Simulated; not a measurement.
A free-standing Janus 2H monolayer of SnFBr was relaxed with 5 functionals in a PAW code, cell and atoms free, the symmetry of the start kept (meshes: PBE 12×12×1, r2SCAN 12×12×1, PBEsol 12×12×1, LDA 12×12×1, HSE06 6×6×1). The cell comes from a prototype generator: it can be a known phase or a hypothetical one. Spin polarisation is off.

The LDA result:
```
Sn F Br
1.0
     3.77480    0.00000    0.00000
    -1.88740    3.26907    0.00000
     0.00000    0.00000   29.47632
Sn F Br
1 1 1
Cartesian
  0.0000 2.1794 9.3058
  1.8874 1.0897 10.3566
  1.8874 1.0897 7.3375
```
Periodic in the plane only; c spans the vacuum.

The sheet's in-plane cell has a = 3.775 Å, b = 3.775 Å (γ = 120.0°), and its outermost atoms lie 3.02 Å apart along the normal. Sn is surrounded by 3 F at 2.42 Å and 3 Br at 2.94 Å; F is surrounded by 3 Sn at 2.42 Å and 1 Br at 3.02 Å; Br is surrounded by 3 Sn at 2.94 Å and 1 F at 3.02 Å.

Question: Order the functionals by the relaxed area, smallest first.
A. PBE
B. HSE06
C. r2SCAN
D. LDA
E. PBEsol

Answer: D (4.11 Å²/atom), E (4.23 Å²/atom), C (4.33 Å²/atom), B (4.38 Å²/atom), A (4.42 Å²/atom).

Question: What lattice does PBEsol give?

Answer: a = 3.829 Å; the area differs by +2.9 % from LDA's. Around Sn lie 3 F at 2.46 Å and 3 Br at 2.97 Å; around F lie 3 Sn at 2.46 Å and 1 Br at 3.05 Å; around Br lie 3 Sn at 2.97 Å and 1 F at 3.05 Å.

Question: How does the cell change with HSE06?

Answer: a = 3.895 Å; the area differs by +6.5 % from LDA's. Around Sn lie 3 F at 2.48 Å and 3 Br at 2.99 Å; around F lie 3 Sn at 2.48 Å and 1 Br at 3.02 Å; around Br lie 3 Sn at 2.99 Å and 1 F at 3.02 Å.

Question: Held at the r2SCAN cell, what mean stress do LDA and PBE find, and does its sign point to their own minimum?

Answer: Yes. LDA -1.70 N/m, and its relaxed area is -5.1 % from r2SCAN's; PBE +0.79 N/m, and its relaxed area is +2.1 % from r2SCAN's. Compression counts positive, so a positive stress asks for a larger cell.

Wall time of the runs with 3 atoms in the input: LDA single point, 6.4 s; PBE band structure, 7.5 s; PBEsol relaxation, 24 s; LDA relaxation, 27 s; PBE relaxation, 53 s; r2SCAN relaxation, 59 s; HSE06 relaxation, 9 min. They ran on 4 threads of Arm Neoverse V1. Launch command: `dft run input.yaml --threads 4 --pin off --max-ram 5529MiB --backend cpu --events-out ev --progress --plain --runs-dir out`. This isn't a like-for-like benchmark. The hosts were shared, so the times are rough. The program was a development build.
